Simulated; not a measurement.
# Energy ranking of BaHfRe3B structures

All numbers below come from an electronic-structure code, DFT PBE, scalar-relativistic, plane waves, PAW. Settings: cutoff 420 eV, Γ-centred meshes spaced at most about 0.3 Å⁻¹, and about 0.25 Å⁻¹ or finer for metals (2π included), Gaussian smearing. No spin polarisation.

The zero of energy is the elements' standard structures at the same level; no fitted shifts are applied.

Temperature and zero-point effects are left out. Larger cells and other orderings weren't all tried, so the list isn't exhaustive. For metals, differences of a few meV/atom aren't resolved. These runs have no spin–orbit coupling, which can matter for Hf and Re.

Invented guesses were relaxed alike, and ends that match in structure were merged. ΔE counts from the first row. Coordination counts Ba, Hf or Re atoms around B (for each partner element, those within 1.25 times its shortest distance or 1.15 times the sum of covalent radii, where it is the nearest in units of that sum or under 1.3; a plus sign parts groups by distance over the sum of covalent radii).

| # | reached from | type and space group | atoms | Å³/atom | coordination | ΔE (meV/atom) | gap on mesh (eV) |
| --- | --- | --- | --- | --- | --- | --- | --- |
| 1 | random cell | P4mm (No. 99) | 6 | 19.4 | B 10 | 0 | 0.00 |
| 2 | LaAlCuNi3 type (P2/m) | P2/m (No. 10) | 6 | 19.5 | B 4+4 | 1 | 0.00 |
| 3 | random cell | P3m1 (No. 156) | 6 | 28.0 | B 3+3 | 347 | 0.00 |

The first two are tied within the noise. The first: Space group P4mm (No. 99), tetragonal, a = 4.249 Å, c = 6.449 Å. Ba has 1 B at 3.04 Å, 4 Re at 3.33 Å, 1 B at 3.41 Å, 4 Hf at 3.46 Å, 4 Re at 3.58 Å, 4 Re at 4.15 Å and 4 Ba at 4.25 Å; around Hf lie 4 Re at 2.82 Å, 2 Re at 3.16–3.29 Å, 4 B at 3.28 Å and 4 Ba at 3.46 Å; Re on a site of symmetry 2mm has 2 B at 2.19 Å, 2 Re at 2.57 Å, 2 Hf at 2.82 Å, 4 Re at 3.00 Å and 2 Ba at 3.58 Å; Re on a site of symmetry 4mm has 4 Re at 2.57 Å, 2 Hf at 3.16–3.29 Å and 4 Ba at 3.33 Å; around B lie 4 Re at 2.19 Å, 1 Ba at 3.04 Å, 4 Hf at 3.28 Å and 1 Ba at 3.41 Å. Its energy over the elements is +0.30 eV/atom. A positive value: parting into the elements would lower its energy. An observed structure of this formula, if there is one, may be missing.

```cif
data_structure
_symmetry_space_group_name_H-M 'P4mm'
_symmetry_Int_Tables_number 99
_cell_length_a 4.2492
_cell_length_b 4.2492
_cell_length_c 6.4490
_cell_angle_alpha 90.000
_cell_angle_beta 90.000
_cell_angle_gamma 90.000
_cell_volume 116.44
loop_
_atom_site_label
_atom_site_type_symbol
_atom_site_symmetry_multiplicity
_atom_site_Wyckoff_symbol
_atom_site_fract_x
_atom_site_fract_y
_atom_site_fract_z
_atom_site_occupancy
Ba1 Ba 1 a 0.00000 0.00000 0.53885 1
Hf1 Hf 1 b 0.50000 0.50000 0.27196 1
Re1 Re 2 c 0.00000 0.50000 0.98519 1
Re2 Re 1 b 0.50000 0.50000 0.76209 1
B1 B 1 a 0.00000 0.00000 0.06714 1
```

The second: Space group P2/m (No. 10), monoclinic, a = 5.976 Å, b = 3.078 Å, c = 6.941 Å, β = 113.6°. Ba has 2 Ba at 3.08 Å, 2 Re at 3.11 Å, 4 B at 3.36 Å, 2 Re at 3.57 Å, 4 Re at 3.80 Å and 4 Hf at 3.88 Å; around Hf lie 4 Re at 2.82 Å, 2 Re at 2.99 Å, 2 Hf at 3.08 Å, 2 B at 3.47 Å and 4 Ba at 3.88 Å; Re on a site of symmetry m is surrounded by 2 B at 2.16 Å, 2 Re at 2.65 Å, 2 Hf at 2.82 Å, 3 Re at 3.02–3.08 Å, 1 Ba at 3.11 Å and 1 Ba at 3.57 Å; around B lie 4 Re at 2.16 Å, 2 B at 3.08 Å and 4 Ba at 3.36 Å; 1 more site not described. Counting Ba, Hf or Re atoms around B, the first has B 10 and the second has B 4+4. Cells relaxed within their symmetry can be saddle points.
